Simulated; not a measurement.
Here is an unrelaxed guess for Zr2Si.

```
CELL_PARAMETERS angstrom
3.83839 0.00000 0.00000
-1.91920 3.32414 0.00000
0.00000 0.00000 3.73345
ATOMIC_POSITIONS crystal
Zr 0.33333 0.66667 0.63456
Zr 0.66667 0.33333 0.63456
Si 0.00000 0.00000 0.08205
```

These are results of DFT PBE, scalar-relativistic, plane waves, PAW, not measurements. Plane waves to 420 eV, a k mesh through Γ of 6×6×6 on the computed 3-atom cell and Gaussian smearing (0.10 eV); no spin polarisation.

Formation energies are uncorrected and refer to the elements' standard structures at the same level.

Task: How far from equilibrium is it?

Result: The pressure is 53.1 GPa (the mean over three directions, positive in compression), the largest force is 0.94 eV/Å, and the energy is +1.81 eV/atom against the elements. The shortest distance is 2.22 Å.

Task: Is it a good guess?

Result: A poor one: relaxing gains about 1.8 eV/atom (the start's value is from the coarse mesh, so the gain is rough) in 19 ionic steps and ends at +0.04 eV/atom on the finer mesh. The symmetry goes from P6mm (No. 183) to P6/mmm (No. 191). The volume per atom grows by 19.2 %, from 15.9 to 18.9 Å³. The shortest distance goes from 2.22 Å (Zr–Zr) to 2.75 Å (Zr–Zr). Conventional cell: a = 4.764 Å, c = 2.889 Å. Around Zr lie 5 Zr at 2.75–2.89 Å and 6 Si at 3.11 Å; Si is surrounded by 2 Si at 2.89 Å and 12 Zr at 3.11 Å.

The last run used a 12×12×16 mesh (in the run's order of axes) for its 3-atom cell and Gaussian smearing of 0.10 eV. The k mesh leaves some 4 meV/atom of noise in the energy of each metallic cell. The relaxation can't lower the symmetry of the start, and the grade says only how near the guess is to its own end. Symmetry constrained the relaxation, so the result can be a saddle point. Another cell of Zr2Si relaxed alike, in Fm-3m, lies 0.46 eV/atom lower, so this cell isn't the stable form at this level.

Wall-clock times with 3 atoms in the input, where recorded: PBE single point (2 runs), 1.5 to 4.5 s each; PBE cell relaxation (3 runs), 6.6 to 29 s each. They ran on one thread of Intel Xeon Platinum 8488C (Sapphire Rapids). Launch command: `dft run input.yaml --threads 1 --pin off --max-ram 2560MiB --backend cpu --events-out ev --progress --plain --runs-dir out`. The times give a sense of scale, and aren't a controlled comparison. The hosts were shared, and the program was a development build.
